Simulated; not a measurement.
## What DFT gives for BaCu7As4F

```
CELL_PARAMETERS angstrom
0.05110 -0.02617 3.97197
5.20022 -5.18065 2.08777
5.27491 5.30644 -1.95316
ATOMIC_POSITIONS crystal
Cu 0.39992 0.64010 0.41689
Cu 0.99410 0.63297 0.63895
Cu 0.61904 0.32034 0.60531
Cu 0.02064 0.34415 0.34123
Cu 0.65795 0.53432 0.88680
Cu 0.18195 0.07539 0.53765
F 0.31429 0.47462 0.14704
Cu 0.81398 0.89760 0.42782
Ba 0.87677 0.02869 0.99605
As 0.53308 0.81341 0.73223
As 0.21319 0.33288 0.80130
As 0.53607 0.24570 0.34958
As 0.70032 0.66548 0.20191
```

Method: revPBE, no spin polarisation; PAW, plane waves to 420 eV, 5×3×3 (shifted by 0, 0.5, 0.5 steps) mesh, fermi-dirac occupations (width 0.1 eV), atoms fixed.

**Formation energy.** 0.13 eV an atom against the elements' usual phases (free molecules for gases, crystals otherwise, with no correction for O₂ or N₂), so at this geometry it isn't bound against them. Relaxing would lower it.
**Stress.** The pressure is 13.2 GPa (compression positive), so with the atoms held at these fractions the cell would first expand; the forces are large, so a full relaxation may end otherwise. The principal stresses 7.1, 13.6, 19.1 GPa differ, so its shape would change too.
**Contacts.** Cu–As at 1.95 Å: least valence density 0.99 e/Å³ and ELF 0.45 there. Cu–Cu at 2.25 Å: least valence density 0.46 e/Å³ and ELF 0.22 there. F–As at 2.26 Å: least valence density 0.36 e/Å³ and ELF 0.18 there. Both are smooth PAW fields, read partly inside the augmentation spheres.
**Charges.** Bader charges in e: Ba +1.26, Cu +0.03 to +0.28, As -0.57 to -0.11, F -0.73. In the mean Ba gives up most and F takes most.
**Forces.** The largest is on As12: 9.05 eV/Å, components (-7.48, 0.55, 5.07). It makes 137° with the line to a nearest neighbour, Cu4 at 1.95 Å, pointing away from it.
**Electronic structure.** It is a metal, with about 7.6 states/eV a cell as the mean within 0.25 eV of the Fermi level, mostly As p (55 %) and Cu d (23 %).

Origin: a cell with a point defect, so it need not be a known compound. Caveats: many states at the Fermi level without spin polarisation, so a magnetic state may lie lower; the k mesh is coarse if the cell is a metal; atoms or cell far from equilibrium; forces of this functional can be a tenth off on these datasets.

The run behind this (13 atoms in its input) took 3.3 min (wall time) on 2 threads (processor not recorded). The command was `dft run input.yaml --threads 2 --pin off --max-ram 2560MiB --backend cpu --events-out ev --progress --plain --runs-dir out`. The program was a development build.
